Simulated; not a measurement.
**Ionic part of the dielectric constant of KBrF$_{4}$, mode by mode**

These are results of DFT PBE, scalar-relativistic, plane waves, PAW, not measurements. Settings: 420 eV plane-wave cutoff, Γ-centred 6×6×6 mesh, fixed occupations. No spin polarisation. Phonons by linear response, acoustic sum rule imposed.

Space group I4/mcm (No. 140), tetragonal, a = 6.355 Å, c = 11.312 Å. K has 8 F at 2.82 Å; Br has 4 F at 1.94 Å; F has 1 Br at 1.94 Å, 2 F at 2.74 Å and 2 K at 2.82 Å.

It was reached by relaxing an invented guess, and it needn't be the stable form of this composition.

The primitive cell has V = 228.39 Å³ and ε∞,xx = 2.138. Each polar mode adds Δε = (4.92064×10⁷/V)·S/ν² along x, with S its oscillator strength in e²/amu, ν in cm⁻¹ and V in Å³.

Task: From these modes, find each Δε and ε0,xx.
```
ν (cm⁻¹)  S_xx (e²/amu)
   70.39        0.02182
  109.46        0.08224
  176.79        0.00101
  301.56         0.1039
  438.50         0.6083
```

Result:
```tsv
ν (cm⁻¹)	Δε
70.39	0.95
109.46	1.48
176.79	0.01
301.56	0.25
438.50	0.68
```

The sum is 3.37, so ε0,xx = 5.51; the run's tensor has 5.50.

Task: Where do the longitudinal modes lie for a wave vector along x?

Result: At 75.79, 134.83, 177.07, 312.72, 510.61 cm⁻¹. The Lyddane–Sachs–Teller product Π(ν_LO/ν_TO)² = 2.57 agrees with ε0/ε∞ = 2.57.

Timing: the PBE phonon run behind this needed 14 min of wall time on 3 threads of Arm Neoverse V1, with a peak memory of 5 GiB. The command was `dft run input.yaml --threads 3 --pin off --max-ram 7680MiB --backend cpu --events-out ev --progress --plain --runs-dir out`. The host was shared, so the time is rough. The program was a development build.
